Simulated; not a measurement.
A crystal relaxed with r2SCAN in a PAW code has space group Cm (No. 8) and a = 13.209 Å, b = 4.006 Å, c = 7.025 Å, β = 121.6°.

```tsv
atom	site	x	y	z
Sc	2a	0.0014	0.0000	0.6554
La	2a	0.2793	0.0000	0.6159
Xx	2a	0.8130	0.0000	0.4714
Xx	2a	0.0480	0.0000	0.4107
La	2a	0.0180	0.5000	0.2000
La	2a	0.7527	0.0000	0.0822
Xx	2a	0.3097	0.0000	0.9833
Xx	2a	0.0279	0.5000	0.8312
```

The r2SCAN gap is indirect, 1.74 eV (L₂ to Γ), below the direct gap of 1.96 eV at L₂. HSE06 gives an indirect gap of 2.42 eV, from L₂ to Γ; the least direct gap is 2.66 eV at L₂. With PBE the valence top lies at L₂ and the conduction bottom at Γ, 1.40 eV higher; the smallest vertical gap, at L₂, is 1.69 eV. Meshes: r2SCAN 8×8×4, HSE06 4×4×4, PBE 8×8×4. r2SCAN's ε∞ is 6.6, 6.8 and 6.5 along x, y and z.

**Question.** Which element is Xx?
A. As
B. N
C. Bi
D. P

**Answer.** B. Xx is N: La3ScN4, ordered on the wurtzite lattice (Cm) with 8 atoms a cell (it has left that coordination). Sc is surrounded by 4 N at 2.11–2.28 Å; La is surrounded by 5 N at 2.39–2.80 Å; N is surrounded by 1 Sc at 2.12 Å and 3 La at 2.39–2.41 Å; N is surrounded by 1 Sc at 2.11 Å and 3 La at 2.40–2.61 Å; La is surrounded by 4 N at 2.34–2.66 Å; La is surrounded by 4 N at 2.37–2.54 Å; N is surrounded by 4 La at 2.34–2.39 Å; N is surrounded by 2 Sc at 2.28 Å and 3 La at 2.54–2.80 Å.

Values at 0 K without nuclear motion; spin polarisation is off, and the phase may be a hypothetical one.

The runs are scalar-relativistic, without spin-orbit coupling.

Run times: 7 timed runs behind this (inputs of 8 atoms) needed 12 s to 4.2 min of wall time each (median 68 s), on 4 threads of Intel Xeon 6975P-C (Granite Rapids). For example: PBE band structure, 12 s; r2SCAN single point, 19 s; PBE relaxation, 67 s; r2SCAN relaxation, 68 s; HSE06 single point, 2.7 min. Each time covers all that its run computed. The hosts were shared with other jobs. The program was a development build.
